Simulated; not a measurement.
Level of theory: DFT PBE, scalar-relativistic, plane waves, PAW. Settings: cutoff 420 eV, Γ-centred meshes spaced at most about 0.3 Å⁻¹, and about 0.25 Å⁻¹ or finer for metals (2π included), Gaussian smearing. No spin polarisation.

Temperature and zero-point effects are left out.

Two relaxed structures of Ta₂W:

A.

```xyz
3
Lattice="-1.6293 1.6293 4.9337 1.6293 -1.6293 4.9337 1.6293 1.6293 -4.9337" Properties=species:S:1:pos:R:3 pbc="T T T"
Ta    0.0000    0.0000    6.5212
Ta    0.0000    0.0000    3.3461
W     0.0000    0.0000    0.0000
```

B.

```xyz
3
Lattice="4.8151 0.0000 0.0000 -2.4075 4.1700 0.0000 0.0000 0.0000 2.6534" Properties=species:S:1:pos:R:3 pbc="T T T"
Ta    0.0000    2.7800    1.3267
Ta    2.4075    1.3900    1.3267
W     0.0000    0.0000    0.0000
```

Problem. Which would you expect to be lower, and how large is the difference?

Solution. A is lower, by 0.39 eV/atom. A has the MoSi2 (C11b) type, space group I4/mmm (No. 139), 17.5 Å³/atom and no gap on its mesh; B has space group P6/mmm (No. 191), 17.8 Å³/atom and no gap. Counting all near atoms (those within 1.25 times the shortest distance at each site; a plus sign parts nearer from farther groups), A has Ta 14, W 8+6 and B has Ta 5+6, W 2+12. Both come from invented guesses. Checks on A: no imaginary mode at Γ (other wave vectors untested).

These runs have no spin–orbit coupling, which can matter for Ta and W. Cells relaxed within their symmetry can be saddle points.
